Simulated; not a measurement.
Method: DFT PBE, scalar-relativistic, plane waves, PAW. All cells share a 420 eV cutoff and Γ-centred k meshes spaced about 0.3 Å⁻¹ or finer (0.25 for metals, 2π included). No spin polarisation.

Relaxed structures of BaMgF₄, with energies over the first row. Coordination counts F atoms around Ba and Mg (those within 1.25 times the shortest such distance or 1.15 times the sum of covalent radii; a plus sign parts nearer from farther groups).

```csv
#,form,sites,V (Å³/atom),coordination,ΔE (meV/atom)
1,Cm,"Ba 2a; Mg 2a; F 2a, 2a, 2a, 2a",18.2,"Ba 8, Mg 5",0
2,Cmmm,"Ba 2a; Mg 2c; F 4h, 4i",17.4,"Ba 6, Mg 2+4",54
```

A further structure, relaxed alike:

```
CELL_PARAMETERS angstrom
-4.00630 4.00630 3.63908
4.00630 -4.00630 3.63908
4.00630 4.00630 -3.63908
ATOMIC_POSITIONS crystal
Ba 0.00000 0.00000 0.00000
Ba 0.75000 0.25000 0.50000
Mg 0.50000 0.50000 0.00000
Mg 0.25000 0.75000 0.50000
F 0.50235 0.32639 0.17596
F 0.07639 0.40044 0.32404
F 0.15044 0.32639 0.82404
F 0.07639 0.75235 0.67596
F 0.24765 0.92361 0.32404
F 0.67361 0.49765 0.82404
F 0.59956 0.92361 0.67596
F 0.67361 0.84956 0.17596
```

Problem. Where does it fall in the ranking, and at what energy?

Solution. It is the lowest, 40 meV/atom below row 1, with space group I4_1/amd (No. 141) and 19.5 Å³/atom; it is of the zircon type. Counting F atoms around Ba and Mg, this cell has Ba 8, Mg 4 and row 1 has Ba 8, Mg 5. Ba is surrounded by 8 F at 2.66–2.76 Å and 2 Mg at 3.64 Å; around Mg lie 4 F at 1.89 Å and 2 Ba at 3.64 Å; around F lie 1 Mg at 1.89 Å and 2 Ba at 2.66–2.76 Å.

With atoms moved at random, row 1, row 2 and the further cell came back. The part of the Crystallography Open Database at hand lists BaMgF4 in space group No. 36, which no cell shown has. Some candidate types were left out of the draw beforehand, so a known form may be missing.

Wall times, where recorded: PBE cell relaxation (3 runs, 6 to 12 atoms), 35 s to 2.3 min each on one thread; PBE phonon run, 4 min on 3 threads. They ran on Intel Xeon 6975P-C (Granite Rapids). Launch command of the longest: `dft run input.yaml --threads 3 --pin off --max-ram 7680MiB --backend cpu --events-out ev --progress --plain --runs-dir out`. This isn't a like-for-like benchmark. The hosts were shared, so the times are rough. The program was a development build.
